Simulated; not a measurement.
Method: DFT PBE, scalar-relativistic, plane waves, PAW. All cells share a 420 eV cutoff and Γ-centred k meshes spaced about 0.3 Å⁻¹ or finer (0.25 for metals, 2π included). Collinear spin in cells that started with moments and kept them past the coarse steps, no spin elsewhere.

These are static total energies at zero pressure. All come from trial cells, and lower structures may exist.

Question: Which of these relaxed structures of MoF₅ is the lowest in energy?
1.

```cif
data_structure
_symmetry_space_group_name_H-M 'P6_3/mmc'
_symmetry_Int_Tables_number 194
_cell_length_a 6.1290
_cell_length_b 6.1290
_cell_length_c 7.1720
_cell_angle_alpha 90.000
_cell_angle_beta 90.000
_cell_angle_gamma 120.000
_cell_volume 233.32
loop_
_atom_site_label
_atom_site_type_symbol
_atom_site_symmetry_multiplicity
_atom_site_Wyckoff_symbol
_atom_site_fract_x
_atom_site_fract_y
_atom_site_fract_z
_atom_site_occupancy
Mo1 Mo 2 c 0.33333 0.66667 0.25000 1
F1 F 6 h 0.67628 0.83814 0.25000 1
F2 F 4 f 0.33333 0.66667 0.51463 1
```

2.

```cif
data_structure
_symmetry_space_group_name_H-M 'I4/m'
_symmetry_Int_Tables_number 87
_cell_length_a 7.3488
_cell_length_b 7.3488
_cell_length_c 4.0062
_cell_angle_alpha 90.000
_cell_angle_beta 90.000
_cell_angle_gamma 90.000
_cell_volume 216.35
loop_
_atom_site_label
_atom_site_type_symbol
_atom_site_symmetry_multiplicity
_atom_site_Wyckoff_symbol
_atom_site_fract_x
_atom_site_fract_y
_atom_site_fract_z
_atom_site_occupancy
Mo1 Mo 2 a 0.00000 0.00000 0.00000 1
F1 F 8 h 0.91907 0.23952 0.00000 1
F2 F 2 b 0.00000 0.00000 0.50000 1
```

3.

```cif
data_structure
_symmetry_space_group_name_H-M 'R-3m:H'
_symmetry_Int_Tables_number 166
_cell_length_a 4.3394
_cell_length_b 4.3394
_cell_length_c 17.0771
_cell_angle_alpha 90.000
_cell_angle_beta 90.000
_cell_angle_gamma 120.000
_cell_volume 278.49
loop_
_atom_site_label
_atom_site_type_symbol
_atom_site_symmetry_multiplicity
_atom_site_Wyckoff_symbol
_atom_site_fract_x
_atom_site_fract_y
_atom_site_fract_z
_atom_site_occupancy
Mo1 Mo 3 a 0.00000 0.00000 0.00000 1
F1 F 9 e 0.50000 0.00000 0.00000 1
F2 F 6 c 0.00000 0.00000 0.89241 1
```

Answer: 2. It has space group I4/m (No. 87); the next, 1, with space group P6_3/mmc (No. 194), lies 46 meV/atom higher. Largest moments: 2 0.5 μB, 1 0.5 μB, 3 0.5 μB. Counting F atoms around Mo (those within 1.25 times the shortest such distance or 1.15 times the sum of covalent radii, 1.27 where that leaves under three), the lowest has Mo 6 and the next has Mo 5.

Weakly bound directions are ill-defined at this level, which has no dispersion term (I4/m, P6_3/mmc, R-3m), and this can change margins and order among such cells. Another magnetic order may lie lower. Cells relaxed within their symmetry can be saddle points. The part of the Crystallography Open Database at hand lists MoF5 in space group No. 12, which no cell shown has. Some types were kept out of the candidates beforehand, so the set may lack a known form.

Timing: 6 of the runs behind this (inputs of 6 to 12 atoms; 1 unconverged or failed) lasted 47 s to 19 min of wall time each (median 77 s), on one thread of Intel Xeon Platinum 8375C (Ice Lake). Launch command: `dft run input.yaml --threads 1 --pin off --max-ram 2560MiB --backend cpu --events-out ev --progress --plain --runs-dir out`. The hosts were shared with other jobs. The program was a development build.
